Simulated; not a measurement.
All numbers below come from DFT PBE, scalar-relativistic, plane waves, PAW. All cells share a 420 eV cutoff and Γ-centred k meshes spaced about 0.3 Å⁻¹ or finer (0.25 for metals, 2π included). No spin polarisation.

Temperature and zero-point effects are left out.

Two forms of LiH3O2 were relaxed alike.

1.

```xyz
6
Lattice="3.3974 0.0000 0.0000 -1.6987 2.9422 0.0000 0.0000 0.0000 3.9695" Properties=species:S:1:pos:R:3 pbc="T T T"
Li    0.0000    0.0000    1.9847
H     0.8493    1.4711    0.0000
H     1.6987    0.0000    0.0000
H    -0.8493    1.4711    0.0000
O     0.0000    1.9615    0.7232
O     1.6987    0.9807    3.2463
```

2.

```xyz
12
Lattice="10.7685 0.0000 0.0000 0.0000 3.3426 0.0000 0.0000 0.0000 3.3165" Properties=species:S:1:pos:R:3 pbc="T T T"
Li    8.0764    1.6713    0.7231
Li    2.6921    1.6713    2.5935
H     2.6921    0.0000    0.0471
H     8.0764    0.0000    3.2695
H     9.8398    0.0000    2.7986
H     6.3129    0.0000    2.7986
H     4.4556    0.0000    0.5179
H     0.9287    0.0000    0.5179
O     6.9103    0.0000    0.2482
O     3.8582    0.0000    3.0684
O     9.2425    0.0000    0.2482
O     1.5260    0.0000    3.0684
```

Question: Which would you expect to be lower, and how large is the difference?

Answer: Cell 2 is lower, by 8 meV/atom. Cell 1 has space group P-3m1 (No. 164), 6.6 Å³/atom and a gap of 5.38 eV on its mesh; cell 2 has space group Pmma (No. 51), 9.9 Å³/atom and a gap of 4.02 eV. The shortest distance is 1.22 Å (H–O) in cell 1 and 0.97 Å (H–O) in cell 2. In cell 1, around Li lie 6 O at 2.33 Å and 12 H at 2.61 Å; around H lie 2 O at 1.22 Å, 4 H at 1.70 Å and 4 Li at 2.61 Å; around O lie 3 H at 1.22 Å and 3 Li at 2.33 Å. In cell 2, around Li lie 2 H at 1.84 Å and 4 O at 2.09 Å; around H on a site of symmetry mm2 lie 2 O at 1.20 Å, 2 H at 1.83 Å and 2 Li at 1.84 Å; around O lie 1 H at 0.97 Å, 1 H at 1.20 Å and 2 Li at 2.09 Å; 1 more site not described. Both come from trial cells of a structure search, whose lowest cell (C2/m, 7.9 Å³/atom) lies 193 meV/atom below the lower of the two. The part of the Crystallography Open Database at hand lists LiH3O2 in space group No. 12, which no cell shown has.

No dispersion correction is applied, so the spacing and binding between layers, chains or molecules are poorly described (Pmma), and this can change margins and order among such cells. Kohn–Sham gaps at this level usually fall short of measured ones. With hydrogen, zero-point motion can shift such differences by 10 meV/atom or more. Cells relaxed within their symmetry can be saddle points. Some types were kept out of the candidates beforehand, so the set may lack a known form.

Cost: 3 of the runs behind this (PBE cell relaxation; inputs of 6 to 12 atoms) took 7.5 to 13 s of wall time each, on one thread of AMD EPYC 9R45 (Zen 5). Launch command: `dft run input.yaml --threads 1 --pin off --max-ram 2560MiB --backend cpu --events-out ev --progress --plain --runs-dir out`. The hosts were shared with other jobs. The program was a development build.
